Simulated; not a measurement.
A relaxation computed with an electronic-structure code, from input to last step.

```yaml
crystal:
  lattice:
    - [0.0, 5.9764212196, 5.9764212196]
    - [5.9764212196, 0.0, 5.9764212196]
    - [5.9764212196, 5.9764212196, 0.0]
  atoms:
    - { symbol: Cs, position: [0.24318, 0.24318, 0.75682] }
    - { symbol: Cs, position: [0.75682, 0.75682, 0.24318] }
    - { symbol: Cs, position: [0.75682, 0.24318, 0.24318] }
    - { symbol: Cs, position: [0.24318, 0.75682, 0.75682] }
    - { symbol: Cs, position: [0.24318, 0.75682, 0.24318] }
    - { symbol: Cs, position: [0.75682, 0.24318, 0.75682] }
    - { symbol: Sn, position: [0.0, 0.0, 0.0] }
    - { symbol: Au, position: [0.5, 0.5, 0.5] }
basis:
  ecutwfc: 420
kpoints:
  mp_grid: { grid: [4, 4, 4] }
hamiltonian:
  xc: pbe
scf:
  occupations: { method: gaussian, width: 0.1 }
  lower_state_search: "off"
output:
  forces: true
  stress: true
  eigenvalues: true
relax:
  adjacent_minimum: "off"
  f_tol: 0.04
  max_steps: 70
  cell: { stress_tol: 0.4 }
```

```bash
dft run input.yaml --threads 1 --pin off --max-ram 2560MiB --backend cpu --events-out ev --progress --plain --runs-dir out
```

All numbers below come from DFT PBE, scalar-relativistic, plane waves, PAW.

Of 10 frames 10 are shown, positions in Å and forces in eV/Å; the SCF threshold varies from step to step. Steps run on the plane waves of an earlier cell, with a Pulay correction in the pressure. The basis is chosen afresh for the last frame, the zero of the energies, and at times for earlier ones too; energy and pressure can step there, also at an unchanged geometry. Here that happened at step 7 (-32 meV/atom, 0.6 GPa); frames between the last choice of the basis and such a step carry an error that grows, as the cell changes, to that size.

```xyz
8
Lattice="0.0000 5.9764 5.9764 5.9764 0.0000 5.9764 5.9764 5.9764 0.0000" Properties=species:S:1:pos:R:3:forces:R:3 pbc="T T T" step=1 free_energy_over_end_meV_per_atom=989.63 pressure_GPa=10.09
Cs    5.9764    5.9764    2.9067    0.0000    0.0000    2.3916
Cs    5.9764    5.9764    9.0462    0.0000    0.0000   -2.3916
Cs    2.9067    5.9764    5.9764    2.3916    0.0000    0.0000
Cs    9.0462    5.9764    5.9764   -2.3916    0.0000    0.0000
Cs    5.9764    2.9067    5.9764    0.0000    2.3916    0.0000
Cs    5.9764    9.0462    5.9764    0.0000   -2.3916    0.0000
Sn    0.0000    0.0000    0.0000    0.0000    0.0000    0.0000
Au    5.9764    5.9764    5.9764    0.0000    0.0000    0.0000
8
Lattice="0.0000 6.2684 6.2684 6.2684 0.0000 6.2684 6.2684 6.2684 0.0000" Properties=species:S:1:pos:R:3:forces:R:3 pbc="T T T" step=2 free_energy_over_end_meV_per_atom=459.58 pressure_GPa=5.62
Cs    6.2684    6.2684    3.2264    0.0000    0.0000    0.0171
Cs    6.2684    6.2684    9.3105    0.0000    0.0000   -0.0171
Cs    3.2264    6.2684    6.2684    0.0171    0.0000    0.0000
Cs    9.3105    6.2684    6.2684   -0.0171    0.0000    0.0000
Cs    6.2684    3.2264    6.2684    0.0000    0.0171    0.0000
Cs    6.2684    9.3105    6.2684    0.0000   -0.0171    0.0000
Sn    0.0000    0.0000    0.0000    0.0000    0.0000    0.0000
Au    6.2684    6.2684    6.2684    0.0000    0.0000    0.0000
8
Lattice="0.0000 6.5590 6.5590 6.5590 0.0000 6.5590 6.5590 6.5590 0.0000" Properties=species:S:1:pos:R:3:forces:R:3 pbc="T T T" step=3 free_energy_over_end_meV_per_atom=223.01 pressure_GPa=3.06
Cs    6.5590    6.5590    3.3820    0.0000    0.0000   -0.0549
Cs    6.5590    6.5590    9.7359    0.0000    0.0000    0.0549
Cs    3.3820    6.5590    6.5590   -0.0549    0.0000    0.0000
Cs    9.7359    6.5590    6.5590    0.0549    0.0000    0.0000
Cs    6.5590    3.3820    6.5590    0.0000   -0.0549    0.0000
Cs    6.5590    9.7359    6.5590    0.0000    0.0549    0.0000
Sn    0.0000    0.0000    0.0000    0.0000    0.0000    0.0000
Au    6.5590    6.5590    6.5590    0.0000    0.0000    0.0000
8
Lattice="0.0000 6.8503 6.8503 6.8503 0.0000 6.8503 6.8503 6.8503 0.0000" Properties=species:S:1:pos:R:3:forces:R:3 pbc="T T T" step=4 free_energy_over_end_meV_per_atom=92.40 pressure_GPa=1.32
Cs    6.8503    6.8503    3.5251    0.0000    0.0000   -0.0559
Cs    6.8503    6.8503   10.1755    0.0000    0.0000    0.0559
Cs    3.5251    6.8503    6.8503   -0.0559    0.0000    0.0000
Cs   10.1755    6.8503    6.8503    0.0559    0.0000    0.0000
Cs    6.8503    3.5251    6.8503    0.0000   -0.0559    0.0000
Cs    6.8503   10.1755    6.8503    0.0000    0.0559    0.0000
Sn    0.0000    0.0000    0.0000    0.0000    0.0000    0.0000
Au    6.8503    6.8503    6.8503    0.0000    0.0000    0.0000
8
Lattice="0.0000 7.1112 7.1112 7.1112 0.0000 7.1112 7.1112 7.1112 0.0000" Properties=species:S:1:pos:R:3:forces:R:3 pbc="T T T" step=5 free_energy_over_end_meV_per_atom=50.32 pressure_GPa=0.13
Cs    7.1112    7.1112    3.6447    0.0000    0.0000   -0.0467
Cs    7.1112    7.1112   10.5778    0.0000    0.0000    0.0467
Cs    3.6447    7.1112    7.1112   -0.0467    0.0000    0.0000
Cs   10.5778    7.1112    7.1112    0.0467    0.0000    0.0000
Cs    7.1112    3.6447    7.1112    0.0000   -0.0467    0.0000
Cs    7.1112   10.5778    7.1112    0.0000    0.0467    0.0000
Sn    0.0000    0.0000    0.0000    0.0000    0.0000    0.0000
Au    7.1112    7.1112    7.1112    0.0000    0.0000    0.0000
8
Lattice="0.0000 7.1428 7.1428 7.1428 0.0000 7.1428 7.1428 7.1428 0.0000" Properties=species:S:1:pos:R:3:forces:R:3 pbc="T T T" step=6 free_energy_over_end_meV_per_atom=49.65 pressure_GPa=0.00
Cs    7.1428    7.1428    3.6520    0.0000    0.0000   -0.0244
Cs    7.1428    7.1428   10.6337    0.0000    0.0000    0.0244
Cs    3.6520    7.1428    7.1428   -0.0244    0.0000    0.0000
Cs   10.6337    7.1428    7.1428    0.0244    0.0000    0.0000
Cs    7.1428    3.6520    7.1428    0.0000   -0.0244    0.0000
Cs    7.1428   10.6337    7.1428    0.0000    0.0244    0.0000
Sn    0.0000    0.0000    0.0000    0.0000    0.0000    0.0000
Au    7.1428    7.1428    7.1428    0.0000    0.0000    0.0000
8
Lattice="0.0000 7.1428 7.1428 7.1428 0.0000 7.1428 7.1428 7.1428 0.0000" Properties=species:S:1:pos:R:3:forces:R:3 pbc="T T T" step=7 free_energy_over_end_meV_per_atom=17.93 pressure_GPa=0.55
Cs    7.1428    7.1428    3.6520    0.0000    0.0000   -0.0243
Cs    7.1428    7.1428   10.6337    0.0000    0.0000    0.0243
Cs    3.6520    7.1428    7.1428   -0.0243    0.0000    0.0000
Cs   10.6337    7.1428    7.1428    0.0243    0.0000    0.0000
Cs    7.1428    3.6520    7.1428    0.0000   -0.0243    0.0000
Cs    7.1428   10.6337    7.1428    0.0000    0.0243    0.0000
Sn    0.0000    0.0000    0.0000    0.0000    0.0000    0.0000
Au    7.1428    7.1428    7.1428    0.0000    0.0000    0.0000
8
Lattice="0.0000 7.2801 7.2801 7.2801 0.0000 7.2801 7.2801 7.2801 0.0000" Properties=species:S:1:pos:R:3:forces:R:3 pbc="T T T" step=8 free_energy_over_end_meV_per_atom=4.68 pressure_GPa=0.25
Cs    7.2801    7.2801    3.7121    0.0000    0.0000   -0.0268
Cs    7.2801    7.2801   10.8480    0.0000    0.0000    0.0268
Cs    3.7121    7.2801    7.2801   -0.0268    0.0000    0.0000
Cs   10.8480    7.2801    7.2801    0.0268    0.0000    0.0000
Cs    7.2801    3.7121    7.2801    0.0000   -0.0268    0.0000
Cs    7.2801   10.8480    7.2801    0.0000    0.0268    0.0000
Sn    0.0000    0.0000    0.0000    0.0000    0.0000    0.0000
Au    7.2801    7.2801    7.2801    0.0000    0.0000    0.0000
8
Lattice="0.0000 7.4048 7.4048 7.4048 0.0000 7.4048 7.4048 7.4048 0.0000" Properties=species:S:1:pos:R:3:forces:R:3 pbc="T T T" step=9 free_energy_over_end_meV_per_atom=0.11 pressure_GPa=0.04
Cs    7.4048    7.4048    3.7549    0.0000    0.0000   -0.0074
Cs    7.4048    7.4048   11.0548    0.0000    0.0000    0.0074
Cs    3.7549    7.4048    7.4048   -0.0074    0.0000    0.0000
Cs   11.0548    7.4048    7.4048    0.0074    0.0000    0.0000
Cs    7.4048    3.7549    7.4048    0.0000   -0.0074    0.0000
Cs    7.4048   11.0548    7.4048    0.0000    0.0074    0.0000
Sn    0.0000    0.0000    0.0000    0.0000    0.0000    0.0000
Au    7.4048    7.4048    7.4048    0.0000    0.0000    0.0000
8
Lattice="0.0000 7.4048 7.4048 7.4048 0.0000 7.4048 7.4048 7.4048 0.0000" Properties=species:S:1:pos:R:3:forces:R:3 pbc="T T T" step=10 free_energy_over_end_meV_per_atom=0.00 pressure_GPa=0.04
Cs    7.4048    7.4048    3.7549    0.0000    0.0000   -0.0074
Cs    7.4048    7.4048   11.0548    0.0000    0.0000    0.0074
Cs    3.7549    7.4048    7.4048   -0.0074    0.0000    0.0000
Cs   11.0548    7.4048    7.4048    0.0074    0.0000    0.0000
Cs    7.4048    3.7549    7.4048    0.0000   -0.0074    0.0000
Cs    7.4048   11.0548    7.4048    0.0000    0.0074    0.0000
Sn    0.0000    0.0000    0.0000    0.0000    0.0000    0.0000
Au    7.4048    7.4048    7.4048    0.0000    0.0000    0.0000
```

The start puts this composition into another compound's structure type, which needn't suit it. The cell swells from 53.4 to 101.5 Å³ an atom, so the end can be far from any stable crystal. At the end the space group is Fm-3m (tolerance 0.05 Å).

It took 4.1 min on 1 thread of Arm Neoverse V1 (shared host), peak memory 1 GiB.

The k mesh is coarse. Spin–orbit coupling is left out, which can shift energies with elements as heavy as these.